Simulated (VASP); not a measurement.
A run of VASP 6.6.1 is set up as follows.

INCAR

```
SYSTEM = CrI2
  PREC = Accurate
  ENCUT = 520
  EDIFF = 1E-6
  ISMEAR = 0
  SIGMA = 0.05
  LREAL = .False.
  LASPH = .True.
  NELM = 100
  ALGO = Normal
  ISIF = 2
  LWAVE = .False.
  LCHARG = .False.
  ISPIN = 2
  MAGMOM = 3 0 0
  LORBIT = 11
  LMAXMIX = 4
  LDAU = .True.
  LDAUTYPE = 2
  LDAUL = 2 -1
  LDAUU = 8 0
  LDAUJ = 0 0
  LDAUPRINT = 1
  GGA = PE
```

The input KPOINTS:

```
Automatic mesh
0
Gamma
  5 5 5
  0 0 0
```

Contents of POSCAR:

```
CrI2
1.0
    0.0000000000      3.5951417000      3.5951417000
    3.5951417000      0.0000000000      3.5951417000
    3.5951417000      3.5951417000      0.0000000000
Cr I
1 2
Direct
    0.0000000000      0.0000000000      0.0000000000
    0.2500000000      0.2500000000      0.2500000000
    0.7500000000      0.7500000000      0.7500000000
```

Potentials or basis: VASP PAW PBE potentials, release 64 (Cr_pv, I).

Launch:

```sh
$ cat potpaw_PBE.64/Cr_pv/POTCAR potpaw_PBE.64/I/POTCAR > POTCAR
$ mpirun -np 1 vasp_std > vasp.out
```

Q: Estimate the site moments.

A: Cr +4.40; I -0.29 μB.

Q: Predict the net moment.

A: 4.01 μB per cell.

Eigenvalues of the final occupation matrices:
| site | spin | trace | eigenvalues |
| --- | --- | --- | --- |
| site 1 d | 1 | 4.41 | 0.86 0.86 0.86 0.91 0.91 |
| site 1 d | 2 | 0.04 | 0.00 0.00 0.01 0.01 0.01 |

Spin-orbit coupling is left out, which matters for the levels of I. The state reached can hang on the start; a lower one may exist.

The PBE+U single point behind this (3 atoms in its input) took 54 s of wall time on one MPI rank of Intel Xeon Platinum 8259CL (Skylake/Cascade Lake). The host was shared with other jobs.
